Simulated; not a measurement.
Theory: DFT PBE, scalar-relativistic, plane waves, PAW. All cells share a 420 eV cutoff and Γ-centred k meshes spaced at most about 0.3 Å⁻¹ (about 0.25 or finer for metals, 2π included). No spin polarisation.

All energies are static (0 K, no zero-point motion).

Question: Order these relaxed structures of GaAs3 by energy, lowest first, with the energy over the lowest of them.
A.

Space group P6_3/mmc (No. 194). a = 4.019 Å, b = 4.019 Å, c = 14.397 Å, α = 90.00°, β = 90.00°, γ = 120.00°
| atom | site | symmetry | x | y | z |
| --- | --- | --- | --- | --- | --- |
| Ga | 2c | -6m2 | 0.3333 | 0.6667 | 0.2500 |
| As | 2b | -6m2 | 0.0000 | 0.0000 | 0.2500 |
| As | 4f | 3m. | 0.3333 | 0.6667 | 0.5435 |

B.

Space group R3m:H (No. 160). a = 3.933 Å, b = 3.933 Å, c = 21.269 Å, α = 90.00°, β = 90.00°, γ = 120.00°
```tsv
atom	site	symmetry	x	y	z
Ga	3a	3m	0.3333	0.6667	0.2816
As	3a	3m	0.3333	0.6667	0.1605
As	3a	3m	0.6667	0.3333	0.3252
As	3a	3m	0.6667	0.3333	0.1026
```

C.

Space group P3m1 (No. 156). a = 3.966 Å, b = 3.966 Å, c = 6.789 Å, α = 90.00°, β = 90.00°, γ = 120.00°
| atom | site | symmetry | x | y | z |
| --- | --- | --- | --- | --- | --- |
| Ga | 1b | 3m. | 0.3333 | 0.6667 | 0.1510 |
| As | 1b | 3m. | 0.3333 | 0.6667 | 0.5247 |
| As | 1a | 3m. | 0.0000 | 0.0000 | 0.0180 |
| As | 1c | 3m. | 0.6667 | 0.3333 | 0.7013 |

Answer: C (0 meV/atom), B (19 meV/atom), A (192 meV/atom). Counting As atoms around Ga (those within 1.25 times the shortest such distance or 1.15 times the sum of covalent radii): C has Ga 4; B has Ga 4; A has Ga 3. C holds As–As nets (shortest 2.58 Å); B holds As–As nets (shortest 2.58 Å) (bonds between like non-metal atoms; other contacts aren't counted). All come from invented guesses. The lowest form computed isn't among them: it has space group P3m1 (No. 156), 22.9 Å³/atom and lies 26 meV/atom below the best shown.

For metals, differences of a few meV/atom aren't resolved. Weakly bound directions are ill-defined at this level, which has no dispersion term (P3m1, R3m, P6_3/mmc), and this can change margins and order among such cells. Cells relaxed within their symmetry can be saddle points. Some structure types and database cells were kept out of the candidates from the start, so a known form may be missing.
